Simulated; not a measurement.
Input and output of a single-point calculation on CdTeO3 on the sites of KZnF3 (No. 221) (r2SCAN+rVV10). Cell and atoms come from a relaxation with r2SCAN+rVV10.

Input (YAML):
```yaml
crystal:
  lattice:
    - [4.1179450559, 0.0, 0.0]
    - [0.0, 4.1179450559, 0.0]
    - [0.0, 0.0, 4.1179450559]
  atoms:
    - { symbol: Cd, position: [0.0, 0.0, 0.0] }
    - { symbol: Te, position: [0.5, 0.5, 0.5] }
    - { symbol: O, position: [0.0, 0.5, 0.5] }
    - { symbol: O, position: [0.5, 0.0, 0.5] }
    - { symbol: O, position: [0.5, 0.5, 0.0] }
kpoints:
  mp_grid: { grid: [8, 8, 8] }
  band_path:
    path: [[0.0, 0.0, 0.0], [0.0, 0.5, 0.0], [0.5, 0.5, 0.0], [0.5, 0.5, 0.5]]
    npoints: 1
hamiltonian:
  xc: r2scan
  dispersion: rvv10
scf:
  occupations: { method: fermi_dirac, width: 0.03 }
  n_extra_bands: 5
output:
  forces: true
  stress: true
  eigenvalues: true
```

Run as `dft run input.yaml --threads 2 --pin off --max-ram 2211MiB --backend cpu --events-out ev --progress --plain --runs-dir out`. It took 12 s on 2 threads of AMD EPYC (Zen 3), with other jobs on the host, load about 0.9 per core; peak host memory 0.65 GiB.

Task: What will the output look like, and what does it show?

Result: Output, abridged:
```
Pseudopotential: Cd, paw, valence charge 20, recommended cutoff 500 eV (meta_gga)
Pseudopotential: Te, paw, valence charge 16, recommended cutoff 500 eV (meta_gga)
Pseudopotential: O, paw, valence charge 6, recommended cutoff 500 eV (meta_gga)
Functional definition: r2SCAN+rVV10
Crystal: 5 atoms, lattice volume = 69.830 Å³
Basis set: ecut = 500 eV, 1791 PW (Γ)
Bands: 32, of which v1, the nominal top of the filled ones, is band 27 counted from 1 (26 counted from 0)
Symmetry: 48 space group operations
Space group: Pm-3m (ITA 221)
k-points: 35 of 512
rVV10 density: all electrons in the spheres
preconditioner: auto → Resta (q_TF=auto, 2.614 Å⁻¹)  ε∞=4.9  [σ=0.030 eV  ℏωp=26.7 eV]
SCF converged after 7 iterations
Free energy (F): -16959.730440 eV
Internal energy: -16959.728350 eV  (E = F + TS)
E sigma→0 (E₀):  -16959.729395 eV
Entropy (-TS):   -0.002090 eV (-0.418 meV/atom)
Fermi energy:    11.811112 eV
--- Stress (GPa, compression-positive) ---
        0.956064       0.000000       0.000000
        0.000000       0.956064       0.000000
        0.000000       0.000000       0.956064
  P = ⅓ Tr σ = 0.9561 GPa (9.561 kbar)
```
Only the leading digits can be foreseen; the rest is this run's record.

bands.tsv, columns around the gap (it counts bands from 0):
```tsv
# k_distance	band_22	band_23	band_24	band_25	band_26	band_27	band_28	band_29	band_30
# fermi_ev = 11.811112
# [0, 0, 0] at k_distance = 0.000000
# [0, 0.5, 0] at k_distance = 0.762903
# [0.5, 0.5, 0] at k_distance = 1.525806
# [0.5, 0.5, 0.5] at k_distance = 2.288709
# levels_relative_to = fermi_ev
0.000	-3.936	-3.936	-3.701	-3.701	-3.701	-2.095	7.664	7.664	7.664
0.763	-4.330	-3.776	-3.584	-3.584	-0.881	0.779	3.375	4.198	6.854
1.526	-4.753	-3.950	-3.950	-2.646	1.080	1.486	2.888	2.888	5.550
2.289	-4.738	-2.686	-2.686	-2.686	-0.850	1.723	1.723	1.723	3.629
```
In order the rows are Γ, X, M, R.

With r2SCAN+rVV10 the bands overlap by 3.17 eV (counted from 1, band 27 peaks at M and band 28 bottoms out at Γ): no gap. The gap is the least over the mesh and the extra points. The mean stress is +0.96 GPa (compression positive): the cell, relaxed in a separate run on its own k mesh, isn't quite at this run's minimum.

(Calculated; spin-unpolarised; the phase may be known or hypothetical.)

Spin-orbit coupling is left out, which matters wherever the heavy atoms make up the band edges.

Where bands overlap, v1 and c1 are numbered by the electron count and aren't everywhere filled or empty.

Where bands overlap the cell is a metal at that level, and these k meshes limit energies, forces and stress.
